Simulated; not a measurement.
Elements on the sites of an ideal bcc lattice, at a guessed lattice constant:

```
Ti Cu Mo Au
1.0
     6.32304    0.00000    0.00000
     0.00000    6.32304    0.00000
     0.00000    0.00000    6.32304
Ti Cu Mo Au
4 4 4 4
Direct
  0.25000 0.75000 0.25000
  0.75000 0.75000 0.25000
  0.75000 0.25000 0.75000
  0.75000 0.75000 0.75000
  0.00000 0.50000 0.00000
  0.00000 0.00000 0.50000
  0.00000 0.50000 0.50000
  0.25000 0.75000 0.75000
  0.25000 0.25000 0.25000
  0.50000 0.00000 0.50000
  0.75000 0.25000 0.25000
  0.25000 0.25000 0.75000
  0.00000 0.00000 0.00000
  0.50000 0.00000 0.00000
  0.50000 0.50000 0.00000
  0.50000 0.50000 0.50000
```

Cell and atoms were relaxed without symmetry on coarser meshes and computed once more. These are results of DFT PBE, scalar-relativistic, plane waves, PAW, not measurements.

Cutoff 420 eV; k points 5×6×6 on the computed 16-atom cell (Γ-centred); Gaussian smearing, width 0.10 eV; no spin polarisation.

The relaxation ran on 2×2×2 (shifted) and then 3×3×4 k points with a smearing of 0.1 eV, from sites shaken by 0.02 Å.

Question: What does the relaxation give?

Answer: A volume of 15.55 Å³/atom and no gap on the mesh. It lies 0.02 eV/atom below the elements' standard states (static lattices, no corrections for gases). The atoms leave their sites by 0.43 Å (root mean square) and 0.56 Å at most, and the cell stretches by up to 10.5 % at fixed volume, so the lattice hasn't survived.

```
Ti Cu Mo Au
1.0
     6.60636    0.27073   -0.14319
     0.27060    6.68254   -0.07094
    -0.13764   -0.06964    5.64832
Ti Cu Mo Au
4 4 4 4
Direct
  0.28588 0.80486 0.28007
  0.73160 0.70266 0.24013
  0.79717 0.27851 0.77157
  0.70512 0.71899 0.72455
  0.04497 0.53768 0.98894
  0.95590 0.94217 0.50389
  0.04261 0.55367 0.51642
  0.28275 0.79583 0.75391
  0.19110 0.21991 0.24773
  0.52566 0.03407 0.49785
  0.81017 0.27842 0.28838
  0.19638 0.20188 0.69632
  0.96394 0.93898 0.99188
  0.53342 0.03770 0.99868
  0.45447 0.47006 0.99971
  0.45645 0.46651 0.50266
```

Spin-orbit coupling is left out, which matters for the bands of heavy elements.

Cost: 2 runs of about 37 core-minutes in all (earlier runs that led there not counted), on Intel Xeon Processor @ 2.50GHz (Skylake/Cascade Lake) (shared hosts).